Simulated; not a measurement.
Method: DFT PBE, scalar-relativistic, plane waves, PAW. All cells share a 420 eV cutoff and Γ-centred k meshes spaced about 0.3 Å⁻¹ or finer (0.25 for metals, 2π included). No spin polarisation in the final relaxations.

Temperature and zero-point effects are left out. All come from trial cells, and lower structures may exist.

Question: These unrelaxed guesses for Cs₂Bi₂B₃Ir₂ are each relaxed within their symmetry. Order them by the energy at which they end, lowest first.
1.

```
CELL_PARAMETERS angstrom
4.40000 0.00000 0.00000
-2.20000 3.81051 0.00000
0.00000 0.00000 13.00000
ATOMIC_POSITIONS crystal
Cs 0.66667 0.33333 0.39500
Cs 0.33333 0.66667 0.60500
B 0.00000 0.50000 0.00000
B 0.50000 0.00000 0.00000
B 0.50000 0.50000 0.00000
Bi 0.00000 0.00000 0.77500
Bi 0.00000 0.00000 0.22500
Ir 0.66667 0.33333 0.86900
Ir 0.33333 0.66667 0.13100
```

2.

```
CELL_PARAMETERS angstrom
5.13456 0.00000 0.00000
0.00000 5.13456 0.00000
0.00000 0.00000 9.78326
ATOMIC_POSITIONS crystal
Cs 0.50000 0.50000 0.72779
Cs 0.50000 0.50000 0.27221
B 0.00000 0.00000 0.15930
B 0.00000 0.00000 0.84070
B 0.50000 0.50000 0.00000
Bi 0.00000 0.50000 0.50000
Bi 0.50000 0.00000 0.50000
Ir 0.00000 0.50000 0.00000
Ir 0.50000 0.00000 0.00000
```

3.

```
CELL_PARAMETERS angstrom
6.13453 0.00000 0.00000
-3.06727 5.31266 0.00000
0.00000 0.00000 8.08961
ATOMIC_POSITIONS crystal
Cs 0.00000 0.00000 0.70739
Cs 0.00000 0.00000 0.29261
B 0.43976 0.00000 0.50000
B 0.00000 0.43976 0.50000
B 0.56024 0.56024 0.50000
Bi 0.33333 0.66667 0.00000
Bi 0.66667 0.33333 0.00000
Ir 0.33333 0.66667 0.50000
Ir 0.66667 0.33333 0.50000
```

Answer: 1 (ends in P-3m1, 0 meV/atom), 2 (ends in P4/mmm, 134 meV/atom), 3 (ends in P6/mmm, 178 meV/atom). Even the lowest end lies +0.14 eV/atom against the elements.

Spin–orbit coupling, which can matter for Bi and Ir, is left out. A magnetic state wasn't ruled out in cells without spin, among them P4/mmm. With atoms moved at random, P-3m1 came back. Without a clear test, and held by symmetry: P4/mmm and P6/mmm. Some candidate types were left out of the draw beforehand, so a known form may be missing.

Run times: 6 of the runs behind this (PBE cell relaxation; inputs of 9 atoms) needed 60 s to 6.6 min of wall time each (median 3.3 min), on one thread of Intel Xeon at 2.5 GHz (Skylake/Cascade Lake). Launch command: `dft run input.yaml --threads 1 --pin off --max-ram 2560MiB --backend cpu --events-out ev --progress --plain --runs-dir out`. The hosts were shared, so the times are rough. The program was a development build.
